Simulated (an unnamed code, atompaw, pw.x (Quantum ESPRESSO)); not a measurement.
**Equation-of-state test of one PAW (atompaw) potential (Pr (Z = 59))**

| Property | Result |
| --- | --- |
| Element | Pr (Z = 59) |
| Generator | atompaw 4.2.0.5 |
| Type | PAW |
| Functional | PBE |
| Relativity | scalar-relativistic |
| Frozen core | [Kr] 4d10 |
| Valence charge | 13 |
| Reference configuration | 4f2 5s2 5p6 5d1 6s2 6p0 |
| Partial waves | 5s (bound); 6s (bound); 5p (bound); 6p (bound, empty); 5d (bound); 5d channel at 1.4 Ry; 4f (bound); 4f channel at 4.2 Ry |
| Local potential | bessel scheme, radius 2.20 bohr |
| Core correction | smooth core density matched at 1.95 bohr |
| Augmentation charge | besselshape compensation charge, radius 2.80 bohr; PAW radius 2.85 bohr; waves and projectors: bloechl |

Crystal test: sc Pr in pw.x 7.5, no spin, 12³ k-points, Fermi–Dirac smearing 0.01 Ry, cutoffs 45/450 Ry. The reference is all-electron LAPW (unnamed code) with the same functional, mesh and smearing; V0 and B0 come from Birch–Murnaghan fits to the pressures at five volumes. Errors are pseudo minus all-electron; Δ is the rms difference of the E(V) curves that follow from these fits, minima aligned, over ±6 % about the mean V0. Mesh and smearing are coarse, so the numbers serve the comparison and aren't converged zero-temperature values; the lattice is a test structure that the element need not adopt. Spin polarisation and strong correlation are left out, which matters for this element.

| V (Å³/atom) | P all-electron (GPa) | P pseudo (GPa) |
| --- | --- | --- |
| 19.664 | 3.19 | 8.23 |
| 20.182 | 0.67 | 5.23 |
| 20.699 | -1.32 | 2.78 |
| 21.216 | -2.87 | 0.84 |
| 21.734 | -4.10 | -0.83 |

All-electron: a0 = 2.730 Å (V0 = 20.34 Å³/atom), B0 = 81.6 GPa.

Pseudopotential: mean pressure error (GPa): +4.13; a0 (Å): 2.779; a0 error (%): +1.79; B0 error (%): -17.5; Δ (meV/atom): 18.0. The largest radius (2.85 bohr) exceeds half the bond length (2.59 bohr), so the spheres overlap, which is one possible source of error among others. This is a poor potential for the solid.

Question: At the middle volume, how do free energy and pressure move when the wave cutoff is lowered (ecutrho held at 450 Ry)?

Answer:

```csv
cutoff (Ry),shift of F (meV/atom),shift of P (GPa)
20,+1828.9,-52.88
27,+200.7,-6.08
36,+13.2,-0.56
```

Input at the middle volume:

```
&control
  calculation='scf', prefix='x', pseudo_dir='./', outdir='./tmp', tstress=.true., disk_io='none'
/
&system
  ibrav=0, nat=1, ntyp=1, ecutwfc=45, ecutrho=450, nbnd=14,
  occupations='smearing', smearing='fd', degauss=0.01
/
&electrons
  conv_thr=1e-09, mixing_beta=0.4, electron_maxstep=70
/
ATOMIC_SPECIES
Pr 1.0 Pr.UPF
CELL_PARAMETERS angstrom
  2.74567917 0.00000000 0.00000000
  0.00000000 2.74567917 0.00000000
  0.00000000 0.00000000 2.74567917
ATOMIC_POSITIONS crystal
Pr 0.0000 0.0000 0.0000
K_POINTS automatic
12 12 12 0 0 0
```

```bash
pw.x < Pr.scf.in > Pr.scf.out
```

Lines of the output:

```
Message from routine setup:
     using ibrav=0 with symmetry is DISCOURAGED, use correct ibrav instead
     lattice parameter (alat)  =       5.1886  a.u.
     unit-cell volume          =     139.6838 (a.u.)^3
     number of electrons       =        13.00
     number of Kohn-Sham states=           14
     kinetic-energy cutoff     =      45.0000  Ry
     charge density cutoff     =     450.0000  Ry
     scf convergence threshold =      1.0E-09
     Exchange-correlation= SLA PW PBX PBC
     number of k points=    84  Fermi-Dirac smearing, width (Ry)=  0.0100
     iteration #  1     ecut=    45.00 Ry     beta= 0.40
     total energy              =    -506.51405609 Ry
     estimated scf accuracy    <       0.89263015 Ry
     iteration #  2     ecut=    45.00 Ry     beta= 0.40
     total energy              =    -508.45635709 Ry
     estimated scf accuracy    <       2.92877732 Ry
     iteration #  3     ecut=    45.00 Ry     beta= 0.40
     total energy              =    -507.22036150 Ry
     estimated scf accuracy    <       1.45630524 Ry
     iteration #  4     ecut=    45.00 Ry     beta= 0.40
     total energy              =    -508.24776953 Ry
     estimated scf accuracy    <       0.06796299 Ry
     iteration #  5     ecut=    45.00 Ry     beta= 0.40
     total energy              =    -507.76188317 Ry
     estimated scf accuracy    <       0.43153305 Ry
     iteration #  6     ecut=    45.00 Ry     beta= 0.40
     total energy              =    -508.43565002 Ry
     estimated scf accuracy    <       0.78758314 Ry
     iteration #  7     ecut=    45.00 Ry     beta= 0.40
     total energy              =    -508.25204702 Ry
     estimated scf accuracy    <       0.47567920 Ry
     iteration #  8     ecut=    45.00 Ry     beta= 0.40
     total energy              =    -508.31513400 Ry
     estimated scf accuracy    <       0.08009708 Ry
     [... 10 iterations left out ...]
     iteration # 19     ecut=    45.00 Ry     beta= 0.40
     total energy              =    -508.31978097 Ry
     estimated scf accuracy    <       0.00006200 Ry
     iteration # 20     ecut=    45.00 Ry     beta= 0.40
     total energy              =    -508.31978766 Ry
     estimated scf accuracy    <       0.00000148 Ry
     iteration # 21     ecut=    45.00 Ry     beta= 0.40
     total energy              =    -508.31980500 Ry
     estimated scf accuracy    <       0.00000231 Ry
     iteration # 22     ecut=    45.00 Ry     beta= 0.40
     total energy              =    -508.31975272 Ry
     estimated scf accuracy    <       0.00001419 Ry
     iteration # 23     ecut=    45.00 Ry     beta= 0.40
     total energy              =    -508.31980235 Ry
     estimated scf accuracy    <       0.00000143 Ry
     iteration # 24     ecut=    45.00 Ry     beta= 0.40
     total energy              =    -508.31980528 Ry
     estimated scf accuracy    <       0.00000022 Ry
     iteration # 25     ecut=    45.00 Ry     beta= 0.40
     total energy              =    -508.31980540 Ry
     estimated scf accuracy    <          2.3E-09 Ry
     iteration # 26     ecut=    45.00 Ry     beta= 0.40
     the Fermi energy is    20.1098 ev
!    total energy              =    -508.31980543 Ry
     estimated scf accuracy    <          5.6E-10 Ry
     smearing contrib. (-TS)   =      -0.01640394 Ry
     convergence has been achieved in  26 iterations
          total   stress  (Ry/bohr**3)                   (kbar)     P=       27.78
     Message from routine punch:
     Nothing written, as per user request (disk_io='none')
```

The run at the middle volume (84 k-points, 26 iterations) took about 60 s on one core of a shared host (Intel(R) Xeon(R) Platinum 8488C, 192 threads, 744 GiB, load 21).
